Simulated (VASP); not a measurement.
CdO in VASP 6.6.1, relaxation

INCAR

```
EDIFFG = -5E-3
LWAVE = .FALSE.
PREC = Accurate
ENCUT = 600
LREAL = .FALSE.
NELM = 120
SIGMA = 0.02
IBRION = 2
EDIFF = 1E-7
LCHARG = .FALSE.
GGA = CA
ISMEAR = -1
ISIF = 3
NSW = 40
NBANDS = 16
LASPH = .TRUE.
```

KPOINTS

```
KPOINTS created by Atomic Simulation Environment
0
Gamma
8 8 8
0 0 0
```

POSCAR

```
Cd O
 1.0000000000000000
     0.0000000000000000    2.5669206897736205    2.5669206897736205
     2.5669206897736205    0.0000000000000000    2.5669206897736205
     2.5669206897736205    2.5669206897736205    0.0000000000000000
 Cd  O
   1   1
Cartesian
  0.0000000000000000  0.0000000000000000 -0.0000000000000000
  1.2834603448868100  1.2834603448868100  1.2834603448868100
```

The recommended LDA PAW datasets give the neutral cell 18 valence electrons.

Command

```
mpirun -np 1 vasp_std
```

OSZICAR

```
N       E                     dE             d eps       ncg     rms          rms(c)
DAV:   1     0.124258431480E+03    0.12426E+03   -0.10570E+04   968   0.122E+03
DAV:   2    -0.666026237789E+01   -0.13092E+03   -0.12054E+03  1056   0.295E+02
DAV:   3    -0.109833830710E+02   -0.43231E+01   -0.43146E+01  1128   0.589E+01
DAV:   4    -0.109971209754E+02   -0.13738E-01   -0.13738E-01  1112   0.333E+00
DAV:   5    -0.109971773426E+02   -0.56367E-04   -0.56367E-04  1160   0.182E-01    0.107E+01
DAV:   6    -0.927742134280E+01    0.17198E+01   -0.56122E+00  1256   0.392E+01    0.862E+00
DAV:   7    -0.915024053219E+01    0.12718E+00   -0.87118E-01   928   0.903E+00    0.444E+00
DAV:   8    -0.911675945425E+01    0.33481E-01   -0.18849E-01   968   0.341E+00    0.649E-01
DAV:   9    -0.911266613462E+01    0.40933E-02   -0.93448E-03  1024   0.862E-01    0.158E-01
DAV:  10    -0.911258452437E+01    0.81610E-04   -0.16041E-03   984   0.373E-01    0.556E-02
...
       N       E                     dE             d eps       ncg     rms          rms(c)
DAV:   1    -0.947596004374E+01   -0.32456E+00   -0.52438E+00  1024   0.307E+01    0.425E+00
DAV:   2    -0.920171817565E+01    0.27424E+00   -0.73045E-01  1032   0.102E+01    0.151E+00
DAV:   3    -0.917604714468E+01    0.25671E-01   -0.54140E-02  1256   0.411E+00    0.158E+00
DAV:   4    -0.917220890699E+01    0.38382E-02   -0.62079E-03   976   0.740E-01    0.100E+00
DAV:   5    -0.917074730329E+01    0.14616E-02   -0.75549E-04   984   0.335E-01    0.922E-02
DAV:   6    -0.917074215109E+01    0.51522E-05   -0.16675E-04  1056   0.139E-01    0.346E-02
DAV:   7    -0.917074296733E+01   -0.81624E-06   -0.15186E-05  1008   0.387E-02    0.797E-03
DAV:   8    -0.917074294673E+01    0.20602E-07   -0.23603E-07  1112   0.639E-03
   3 F= -.91707429E+01 E0= -.91706562E+01  d E =-.581447E-01
```

From OUTCAR

```
k-points           NKPTS =     29   k-points in BZ     NKDIM =     29   number of bands    NBANDS=     16

   NELECT =      18.0000    total number of electrons

   dimension x,y,z NGX =    30 NGY =   30 NGZ =   30
   dimension x,y,z NGXF=    60 NGYF=   60 NGZF=   60

  energy-cutoff  :      600.00
  volume of cell :       31.44
      direct lattice vectors                 reciprocal lattice vectors
     0.000000000  2.505188817  2.505188817    -0.199585754  0.199585754  0.199585754
     2.505188817  0.000000000  2.505188817     0.199585754 -0.199585754  0.199585754
     2.505188817  2.505188817  0.000000000     0.199585754  0.199585754 -0.199585754

 k-points in reciprocal lattice and weights: KPOINTS created by Atomic Simulation Env
   0.00000000  0.00000000  0.00000000       0.002
   0.12500000  0.00000000  0.00000000       0.016
   0.25000000  0.00000000  0.00000000       0.016
   0.37500000  0.00000000  0.00000000       0.016
   0.50000000  0.00000000  0.00000000       0.008
   0.12500000  0.12500000  0.00000000       0.012
   0.25000000  0.12500000  0.00000000       0.047
   0.37500000  0.12500000  0.00000000       0.047
   ...

 E-fermi :   0.4151

 k-point     1 :       0.0000    0.0000    0.0000
  band No.  band energies     occupation
      1     -16.4701      2.00000
      2      -6.8001      2.00000
      3      -6.8001      2.00000
      4      -6.8001      2.00000
      5      -5.7457      2.00000
      6      -5.7457      2.00000
      7      -0.0143      2.00000
      8       0.3997      1.36709
      9       0.3997      1.36709
     10       0.3997      1.36709
     11      12.6605      0.00000
     12      12.6605      0.00000
     13      12.6605      0.00000
     14      17.8416      0.00000
     15      18.2379      0.00000
     16      18.2379      0.00000

 k-point     2 :       0.1250    0.0000    0.0000
  band No.  band energies     occupation
      1     -16.4213      2.00000
      2      -6.7557      2.00000
      3      -6.7478      2.00000
      4      -6.7478      2.00000
      5      -5.7523      2.00000
      6      -5.7523      2.00000
      7      -0.7953      2.00000
      8       0.2995      1.99385
      9       0.2995      1.99385
     10       1.2237      0.00000
     11      11.3237      0.00000
     12      12.7440      0.00000
     13      12.7440      0.00000
     14      16.8257      0.00000
     15      17.7254      0.00000
     16      17.7254      0.00000

 k-point     3 :       0.2500    0.0000    0.0000
  band No.  band energies     occupation
      1     -16.3054      2.00000
      2      -6.6391      2.00000
      3      -6.6391      2.00000
      4      -6.5350      2.00000
      5      -5.7389      2.00000
      6      -5.7389      2.00000
      7      -1.9496      2.00000
      8       0.0485      2.00000
      9       0.0485      2.00000
     10       2.4612      0.00000
     11       9.2312      0.00000
     12      12.7649      0.00000
     13      12.7649      0.00000
     14      15.8741      0.00000
     15      17.5144      0.00000
     16      17.5144      0.00000

 ...

  Total       -0.0013805     -0.0013805     -0.0013805     -0.0000000      0.0000000     -0.0000000
  in kB       -0.0703394     -0.0703394     -0.0703394     -0.0000000      0.0000000     -0.0000000
  external PRESSURE =      -0.0703394 kB  Pullay stress =       0.0000000 kB

 POSITION                                       TOTAL-FORCE (eV/Angst)
 -----------------------------------------------------------------------------------
      0.00000      0.00000      0.00000         0.000000      0.000000      0.000000
      1.25259      1.25259      1.25259        -0.000000     -0.000000     -0.000000
 -----------------------------------------------------------------------------------
    total drift:                                0.000000      0.000000      0.000000

  FREE ENERGIE OF THE ION-ELECTRON SYSTEM (eV)
  ---------------------------------------------------
  free  energy   TOTEN  =        -9.1707429467 eV

  energy  without entropy=       -9.1705694489  energy(sigma->0) =       -9.17065620
```

```tsv
ionic step	ΔE (meV/atom)	volume (Å³)	largest force (eV/Å)	pressure (GPa)	electronic steps
1	0.0	33.83	0.000	-7.27	15
2	-19.4	30.21	0.000	5.24	9
3	-29.1	31.44	0.000	-0.01	8
```

It converged. Results: relaxed cell vector lengths 3.543, 3.543, 3.543 Å; relaxed cell volume 31.44 Å³.

On sound settings the LDA relaxation ends at 31.44 Å³.

The run took about 44 s on one core of a shared host (Intel Xeon Platinum 8488C) and held 0.17 GiB at most.
